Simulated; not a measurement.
**ScCu: convergence with ecutrho ratio**

Input of the first run (ecutrho ratio 4); the others differ in this setting and in those tied to it:

input.yaml

```yaml
crystal:
  lattice:
    - [0.0, 2.48853744, 2.48853744]
    - [2.48853744, 0.0, 2.48853744]
    - [2.48853744, 2.48853744, 0.0]
  atoms:
    - { symbol: Sc, position: [0.0005, 0.008931, -0.007422] }
    - { symbol: Cu, position: [0.512096, 0.494546, 0.490124] }
hamiltonian:
  xc: pbesol
  pseudopotentials: { kind: paw }
kpoints:
  mp_grid: { grid: [7, 7, 7] }
scf:
  occupations: { method: fermi_dirac, width: 0.1 }
output:
  forces: true
  stress: true
  eigenvalues: true
basis:
  ecutrho_ratio: 4
```

Potentials or basis: built-in PAW.

Command:

```bash
$ dft run input.yaml --threads 2 --pin off --max-ram 5632MiB --backend cpu --events-out ev --progress --plain --runs-dir out
```

The cell isn't the ideal one: atoms moved at random, drawn with an rms of 0.05 Å.

The cell was built by a generator and needn't be a form met in nature.

Hardware: 2 threads of Arm Neoverse V1, with other jobs on the host.

```csv
ecutrho ratio,"energy less the tightest run, at zero smearing (meV/atom)",SCF cycles,CPU time (s),peak memory (GiB)
4,0.00,6,7.6,0.39
5,0.00,6,7.8,0.4
6,0.00,6,7.8,0.41
8,0.00,6,7.9,0.43
10,0.00,6,8,0.44
12,0.00,6,8.2,0.47
```

Against the tightest run, the energy stays within 1 meV/atom from 4 on. The tightest run that finished is the yardstick and may itself not be fully converged.
